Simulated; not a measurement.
Level of theory: DFT PBE, scalar-relativistic, plane waves, PAW. All cells share a 420 eV cutoff and Γ-centred k meshes spaced about 0.3 Å⁻¹ or finer (0.25 for metals, 2π included). Collinear spin where magnetic atoms keep a moment.

Temperature and zero-point effects are left out.

Compare these two cells of MnGe5, each relaxed at this level.

A. (ferromagnetic moments up to 3.4 μB)

Space group P6/mmm (No. 191). a = 4.909 Å, b = 4.909 Å, c = 5.260 Å, α = 90.00°, β = 90.00°, γ = 120.00°
| atom | site | symmetry | x | y | z |
| --- | --- | --- | --- | --- | --- |
| Mn | 1a | 6/mmm | 0.0000 | 0.0000 | 0.0000 |
| Ge | 2c | -6m2 | 0.3333 | 0.6667 | 0.0000 |
| Ge | 2d | -6m2 | 0.3333 | 0.6667 | 0.5000 |
| Ge | 1b | 6/mmm | 0.0000 | 0.0000 | 0.5000 |

B. (ferromagnetic moments up to 1.1 μB)

Space group I4/mcm (No. 140). a = 6.392 Å, b = 6.392 Å, c = 10.021 Å, α = 90.00°, β = 90.00°, γ = 90.00°
| atom | site | symmetry | x | y | z |
| --- | --- | --- | --- | --- | --- |
| Mn | 4a | 422 | 0.5000 | 0.5000 | 0.2500 |
| Ge | 16l | ..m | 0.8514 | 0.6486 | 0.3562 |
| Ge | 4c | 4/m.. | 0.0000 | 0.0000 | 0.0000 |

**Question.** Which form is favoured at zero pressure, and by what margin per atom?

**Answer.** B is lower, by 166 meV/atom. A has space group P6/mmm (No. 191), 18.3 Å³/atom and no gap on its mesh; B has space group I4/mcm (No. 140), 17.1 Å³/atom and no gap. Counting Ge atoms around Mn (those within 1.25 times the shortest such distance or 1.15 times the sum of covalent radii, 1.27 where that leaves under three), A has Mn 8 and B has Mn 10. A holds Ge–Ge chains (shortest 2.63 Å); in B the shortest Ge–Ge distance is 2.69 Å, near bonding range too. The denser one is the lower, and pressure would at first widen the difference. Even the lower one lies +0.13 eV/atom against the reference forms of the elements (uncorrected), so neither is stable at this level. In A, Mn has 2 Ge at 2.63 Å and 6 Ge at 2.83 Å; Ge on a site of symmetry -6m2 is surrounded by 2 Ge at 2.63 Å, 3 Mn at 2.83 Å and 3 Ge at 2.83 Å; Ge on a second site of symmetry -6m2 has 2 Ge at 2.63 Å and 6 Ge at 2.83 Å; 1 more site not described. In B, around Mn lie 2 Ge at 2.51 Å and 8 Ge at 2.66 Å; Ge on a site of symmetry m has 2 Mn at 2.66 Å and 7 Ge at 2.69–2.88 Å; Ge on a site of symmetry 4/m is surrounded by 2 Mn at 2.51 Å and 8 Ge at 2.83 Å. Both come from trial cells of a structure search.

The magnetic state reached may not be the lowest. Cells relaxed within their symmetry can be saddle points. Some types were kept out of the candidates beforehand, so the set may lack a known form.

Of two of the runs behind this (PBE cell relaxation; inputs of 6 to 12 atoms), the shorter took 2.6 min of wall time and the longer 16 min, on one thread of Arm Neoverse V2. Launch command: `dft run input.yaml --threads 1 --pin off --max-ram 2560MiB --backend cpu --events-out ev --progress --plain --runs-dir out`. The hosts were shared, so the times are rough. The program was a development build.
